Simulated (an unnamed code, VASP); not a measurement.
## One calculation of BAs, two programs

INCAR

```
SYSTEM = BAs
PREC     = Accurate       ! precision mode
ENCUT    = 600            ! plane-wave cutoff, eV
EDIFF    = 1E-6           ! SCF threshold, eV
ISMEAR   = -1             ! smearing method
SIGMA    = 0.08           ! smearing width, eV
LREAL    = .FALSE.        ! projectors in reciprocal space
LASPH    = .TRUE.         ! aspherical terms in the spheres
NELM     = 100            ! most SCF steps
ALGO     = Normal         ! electronic algorithm
ISIF     = 3              ! what is computed and relaxed
LWAVE    = .FALSE.        ! write WAVECAR
LCHARG   = .FALSE.        ! write CHGCAR
GGA      = CA             ! functional
IBRION   = 2              ! ionic algorithm
NSW      = 60             ! ionic steps
EDIFFG   = -0.005         ! ionic threshold
```

KPOINTS

```
regular mesh
0
G
  16 16 16
  0 0 0
```

Contents of POSCAR:

```
BAs
1.0
    0.0000000000      2.1544346900      2.1544346900
    2.1544346900      0.0000000000      2.1544346900
    2.1544346900      2.1544346900      0.0000000000
B As
1 1
Direct
    0.0000000000      0.0000000000      0.0000000000
    0.5000000000      0.5000000000      0.5000000000
```

Input for the unnamed code:

```yaml
crystal:
  lattice:
    - [0.0, 2.15443469, 2.15443469]
    - [2.15443469, 0.0, 2.15443469]
    - [2.15443469, 2.15443469, 0.0]
  atoms:
    - { symbol: B, position: [0.0, 0.0, 0.0] }
    - { symbol: As, position: [0.5, 0.5, 0.5] }
kpoints:
  mp_grid: { grid: [16, 16, 16] }
scf:
  occupations: { method: fermi_dirac, width: 0.08 }
hamiltonian:
  xc: lda
  pseudopotentials: { kind: paw }
output:
  forces: true
  stress: true
  write_density: true
  write_potential: true
  elf: true
  volumetric_format: npy
relax:
  f_tol: 0.005
  max_steps: 40
  cell: {}
```

Alike in both runs: task relaxation of cell and atoms; functional LDA; k mesh 16 × 16 × 16; occupations fermi-dirac, width 0.08 eV; no spin polarisation.

|  | VASP | unnamed code |
| --- | --- | --- |
| version | VASP 6.6.1 | unnamed code |
| potentials or method | VASP PAW LDA potentials, release 64 (B, As) | PAW with the unnamed code's default frozen-core files, scalar-relativistic |
| plane-wave cutoff (eV) | 600 | 420 |
| valence electrons in the cell | 8 | 18 |

VASP gave:

| Item | Value |
| --- | --- |
| relaxed volume (Å³/atom) | 11.74 |
| relaxed cell length with the largest relative difference (Å) | 3.214 |
| energy change over the relaxation (meV/atom) | -157 |

Task: Estimate the unnamed code's values.

Result: Relaxed volume (Å³/atom): 11.69; relaxed cell length with the largest relative difference (Å): 3.210; energy change over the relaxation (meV/atom): -146.

The two sets of potentials don't hold the same shells in valence.

Caveats: the volume moved by over 15 % (VASP).

Cost of the runs:

|  | unnamed code | VASP |
| --- | --- | --- |
| wall time | 20 s | not given |
| run on | 1 thread | 1 core |
| processor | Arm Neoverse V1 | Intel Xeon Platinum 8488C (Sapphire Rapids) |
| launch command | `dft run input.yaml --threads 1 --pin off --max-ram 3584MiB --backend cpu --events-out ev --progress --plain --runs-dir out` | `mpirun -np 1 vasp_std > vasp.out` |

Each time is that of a single run on a host shared with other jobs, which can slow it. The unnamed code's time covers its whole relaxation, of 8 steps. The unnamed code was a development build.
